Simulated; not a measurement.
The elements of this relaxed trial crystal are hidden behind letters.

```
lattice vectors (Å)
   4.3805    0.0000    0.0000
   0.0000    4.3805    0.0000
   0.0000    0.0000    4.3805
fractional positions
X 0.0000 0.0000 0.5000
X 0.5000 0.0000 0.0000
X 0.0000 0.5000 0.0000
Z 0.5000 0.5000 0.5000
Q 0.5000 0.5000 0.0000
Q 0.0000 0.5000 0.5000
Q 0.5000 0.0000 0.5000
Q 0.0000 0.0000 0.0000
```

The calculation used an electronic-structure code, DFT PBE, scalar-relativistic, plane waves, PAW. Cutoff 420 eV, Γ-centred 8×8×8 mesh (8-atom cell), Gaussian smearing of 0.10 eV, no spin polarisation.

```
Space group                              : Pm-3m (No. 221)
Conventional cell                        : a = 4.380 Å
Volume per atom                          : 10.51 Å³
Density                                  : 12.36 g/cm³
Formation energy                         : −0.73 eV/atom
Gap on the 8×8×8 mesh of the 8-atom cell : 0 eV (a metal)
```

Energies are uncorrected and count from the elements' standard states at the same level.

**Question.** X is a d-block element of period 6, Z is a p-block element of period 3 and Q is a p-block element of period 2. Which elements are they?

**Answer.** X = Ta, Z = Al, Q = N, so the formula is Ta3AlN4. Density times volume gives a mean mass of 12.36 × 10.51/1.6605 = 78.2 u per atom, and this set has 78.2 u. Around Ta lie 6 N at 2.19 Å, 4 Al at 3.10 Å and 8 Ta at 3.10 Å; around Al lie 6 N at 2.19 Å and 12 Ta at 3.10 Å; N on a site of symmetry 4/mmm is surrounded by 2 Al at 2.19 Å and 4 Ta at 2.19 Å; 1 more site not described. Other sets within the hints have nearly the same mass, so mass alone doesn't settle it; this one was computed.

Spin–orbit coupling, which can matter for Ta, is left out. Symmetry constrained the relaxation, so the result can be a saddle point. Another cell of Ta3AlN4 relaxed alike, in P-6m2, lies 249 meV/atom lower, so this cell isn't the stable form at this level.

Wall times with 8 atoms in the input, where recorded: PBE single point (3 runs), 3 to 11 s each; PBE cell relaxation (3 runs), 21 to 86 s each. They ran on one thread of Arm Neoverse V1. Launch command: `dft run input.yaml --threads 1 --pin off --max-ram 2560MiB --backend cpu --events-out ev --progress --plain --runs-dir out`. The times give a sense of scale, and aren't a controlled comparison. The hosts were shared, and the program was a development build.
